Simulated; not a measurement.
Theory: DFT PBE, scalar-relativistic, plane waves, PAW. All cells share a 420 eV cutoff and Γ-centred k meshes spaced at most about 0.3 Å⁻¹ (about 0.25 or finer for metals, 2π included). No spin polarisation.

These are static total energies at zero pressure.

Two forms of SnS5 were relaxed alike.

A.

Space group P-6m2 (No. 187). a = 3.489 Å, b = 3.489 Å, c = 13.833 Å, α = 90.00°, β = 90.00°, γ = 120.00°
```json
{"atom": "Sn", "site": "1e", "symmetry": "-6m2", "x": "0.6667", "y": "0.3333", "z": "0.0000"}
{"atom": "S", "site": "2g", "symmetry": "3m.", "x": "0.0000", "y": "0.0000", "z": "0.8821"}
{"atom": "S", "site": "2i", "symmetry": "3m.", "x": "0.6667", "y": "0.3333", "z": "0.6125"}
{"atom": "S", "site": "1b", "symmetry": "-6m2", "x": "0.0000", "y": "0.0000", "z": "0.5000"}
```

B.

Space group P6/mmm (No. 191). a = 4.372 Å, b = 4.372 Å, c = 6.875 Å, α = 90.00°, β = 90.00°, γ = 120.00°
```
atom  site  symmetry       x       y       z
  Sn    1b     6/mmm  0.0000  0.0000  0.5000
   S    4h       3m.  0.3333  0.6667  0.7619
   S    1a     6/mmm  0.0000  0.0000  0.0000
```

Question: Which is lower in energy, and by how much?

Answer: A is lower, by 0.31 eV/atom. A has space group P-6m2 (No. 187), 24.3 Å³/atom and a gap of 0.46 eV on its mesh; B has space group P6/mmm (No. 191), 19.0 Å³/atom and no gap. Counting S atoms around Sn (those within 1.25 times the shortest such distance or 1.15 times the sum of covalent radii; a plus sign parts nearer from farther groups; the shortest distance is added where it is long for a bond), A has Sn 6 and B has Sn 12+2 from 3.1 Å. Even the lower one lies +0.41 eV/atom against the reference forms of the elements (uncorrected), so neither is stable at this level. In A, Sn is surrounded by 6 S at 2.59 Å; S on a site of symmetry 3m is surrounded by 3 Sn at 2.59 Å; around S on a second site of symmetry 3m lie 3 S at 2.55 Å; 1 more site not described. In B, Sn is surrounded by 12 S at 3.10 Å and 2 S at 3.44 Å; S on a site of symmetry 3m has 3 S at 2.52 Å, 3 S at 3.01 Å and 3 Sn at 3.10 Å; S on a site of symmetry 6/mmm has 12 S at 3.01 Å and 2 Sn at 3.44 Å (long contacts). Both come from invented guesses.

No dispersion correction is applied, so the spacing and binding between layers, chains or molecules are poorly described (P-6m2, P6/mmm), and this can change margins and order among such cells. Kohn–Sham gaps at this level usually fall short of measured ones. Cells relaxed within their symmetry can be saddle points.

Form A is favoured probably because it keeps normal Sn–S bonds. Its coordinates describe a slab of tin disulfide composition, with Sn in a trigonal prism of 6 S at 2.59 Å, alternating with a slab of sulfur alone. In B the 12 nearest S lie at 3.10 Å, too far for ordinary polar covalent bonds, so its denser packing gains little in return.

Neither form gives sulfur the bonding it prefers. Divalent sulfur forms chains or rings with short, directed bonds, whereas the closest S–S contacts here, 2.55 Å in A and 2.52 Å in B, are stretched and shared among too many neighbours. This suggests that the excess sulfur, rather than the Sn–S part, makes A unfavourable against the elements, since tin disulfide itself is a stable compound. Its usual form has octahedral rather than prismatic tin, so even that slab is probably not at its best. The result therefore ranks two strained arrangements and doesn't rule out a lower-energy SnS5 containing polysulfide chains or sulfur rings.
